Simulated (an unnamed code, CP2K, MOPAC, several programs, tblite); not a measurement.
Energy against volume for GaBi in the zincblende structure, at fixed shape and fractional coordinates, computed by several methods (PBE and r2SCAN, where shown, with plane waves in the unnamed code); the cell shown is that of r2SCAN. It is cubic, F-43m (No. 216); a = 6.358 Å in the conventional setting, 32.12 Å³ an atom. Around Ga lie 4 Bi at 2.75 Å; around Bi lie 4 Ga at 2.75 Å. The calculation is spin-unpolarised, and the structure need not be a phase that has been made. Energies count from each curve's lowest point; fits are third-order Birch-Murnaghan.

```
Ga Bi
1.0
     0.00000    3.17891    3.17891
     3.17891    0.00000    3.17891
     3.17891    3.17891    0.00000
Ga Bi
1 1
Direct
  0.00000 0.00000 0.00000
  0.25000 0.25000 0.25000
```

PM7 (MOPAC), on the shape of the cell shown, as a cluster of 64 atoms at the zone centre:
```csv
V (Å³/atom),E (meV/atom)
28.269,357.41
30.197,151.22
32.124,40.40
34.052,0.00
35.979,12.61
```
V₀ = 34.48 Å³ an atom and B₀ = 73 GPa.

GFN1-xTB (tblite), on the shape of the cell shown, as a cluster of 64 atoms at the zone centre:
```tsv
V (Å³/atom)	E (meV/atom)
28.269	317.61
30.197	157.64
32.124	63.39
34.052	15.13
35.979	0.00
```
The lowest point is an end point, so the minimum isn't bracketed.

light PBE (260 eV, its own mesh), on the shape of the cell shown:

| V (Å³/atom) | E (meV/atom) |
| --- | --- |
| 29.554 | 131.52 |
| 30.839 | 80.62 |
| 32.124 | 26.03 |
| 33.409 | 0.00 |
| 34.694 | 18.35 |
| 35.979 | 7.77 |

The points scatter about a smooth fit, as a low cutoff and a light mesh can make them, so no fit is quoted.

PBE, on the shape of its own relaxed cell:

| V (Å³/atom) | E (meV/atom) |
| --- | --- |
| 31.634 | 15.01 |
| 32.644 | 3.53 |
| 33.653 | 0.00 |
| 34.663 | 3.15 |
| 35.673 | 11.76 |

V₀ = 33.65 Å³ an atom and B₀ = 35 GPa.

Problem. PBE/SZV (CP2K), on the shape of the cell shown, gives
```
V (Å³/atom)  E (meV/atom)
     28.269        166.13
     30.197         64.13
     32.124         13.54
     34.052          0.00
     35.979         12.81
```
What equilibrium volume and bulk modulus follow?

Solution. V₀ = 33.97 Å³ an atom and B₀ = 39 GPa.

Wall-clock times, where recorded: PBE single point in the unnamed code (11 runs, 2 atoms), 0.46 to 1.3 s each on 2 threads. They ran on Arm Neoverse V1. The times give a sense of scale. The hosts were shared, and the unnamed code was a development build.
